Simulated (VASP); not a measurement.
**ZnSe in VASP: relaxing the cell with several functionals**

Aim: the equilibrium cell of ZnSe built on the zincblende prototype with PBEsol and LDA. The results are then set beside those of the unnamed code from the same starts.

Program: VASP 6.6.1. PAW datasets, plane waves, zero pressure. (Simulation; spin polarisation is off.)

### Step 1. The system as given

The cell comes from an earlier relaxation with PBE in another program.

The symmetry is F-43m (No. 216, cubic); a = 5.732 Å in the conventional setting, 23.54 Å³ an atom. Near Zn stand 4 Se at 2.48 Å; near Se stand 4 Zn at 2.48 Å.

As a file:

Space group F-43m (No. 216). a = 5.732 Å, b = 5.732 Å, c = 5.732 Å, α = 90.00°, β = 90.00°, γ = 90.00°
| atom | site | symmetry | x | y | z |
| --- | --- | --- | --- | --- | --- |
| Zn | 4a | -43m | 0.0000 | 0.0000 | 0.0000 |
| Se | 4d | -43m | 0.2500 | 0.2500 | 0.7500 |

### Step 2. Relaxation with PBEsol

INCAR

```
ENCUT = 600.000000
SIGMA = 0.020000
EDIFF = 1.00e-07
EDIFFG = -5.00e-03
GGA = PS
PREC = Accurate
IBRION = 2
ISIF = 3
ISMEAR = -1
NBANDS = 16
NELM = 120
NSW = 40
LASPH = .TRUE.
LCHARG = .FALSE.
LWAVE = .FALSE.
LREAL = .FALSE.
```

KPOINTS

```
KPOINTS created by Atomic Simulation Environment
0
Gamma
8 8 8
0 0 0
```

POSCAR

```
Zn Se
 1.0000000000000000
     0.0000000000000000    2.8661395710329329    2.8661395710329329
     2.8661395710329329    0.0000000000000000    2.8661395710329329
     2.8661395710329329    2.8661395710329329    0.0000000000000000
 Zn  Se
   1   1
Cartesian
  0.0000000000000000  0.0000000000000000  0.0000000000000000
  1.4330697855164665  1.4330697855164665  1.4330697855164665
```

The run uses the recommended PBE PAW datasets (18 valence electrons a neutral cell).

Run with:

```sh
$ mpirun -np 1 vasp_std
```

### Step 3. Relaxing with LDA

INCAR, as its differences from that of step 2:

```diff
@@ -4,3 +4,3 @@
 EDIFFG = -5.00e-03
-GGA = PS
+GGA = CA
 PREC = Accurate
```

KPOINTS is that of step 2.

POSCAR is that of step 2.

The run uses the recommended LDA PAW datasets (18 valence electrons a neutral cell).

What does the calculation give? Wanted: for each run, a; volume; space group; the unnamed code: volume.

**Answer**, as computed:

```
 level  a (Å)  volume (Å³/atom)  space group  unnamed: volume (Å³/atom)
PBEsol  5.640            22.429        F-43m                    22.349
   LDA  5.576            21.671        F-43m                    21.575
```

What this shows: The PBEsol run changed the volume by -4.7 % from its own start of 23.54 Å³/atom. The volume spreads over 3.5 %, from LDA to PBEsol. A measured a is 5.6685 Å (300 K; a printed reference work, data compilation); the misses are PBEsol -0.5 %, LDA -1.6 %. The two programs differ by at most 0.44 % in volume, much less than the spread of the functionals. Each program uses its own PAW datasets and cutoff. VASP's cell holds 18 valence electrons and the unnamed code's 28. LDA means the Perdew–Zunger form in VASP and the Perdew–Wang form in the unnamed code.

**Sources of the measured values.**

A printed reference work, data compilation reports, for a bulk crystal of ZnSe at 300 K: lattice constant a 5.6685 ± 0.0004 Å.

Wall time of the runs with 2 atoms in the input: LDA relaxation, 19 s; PBEsol relaxation, 24 s. They ran on one MPI rank of Intel Xeon Platinum 8488C. This isn't a like-for-like benchmark. The hosts were shared, so the times are rough.
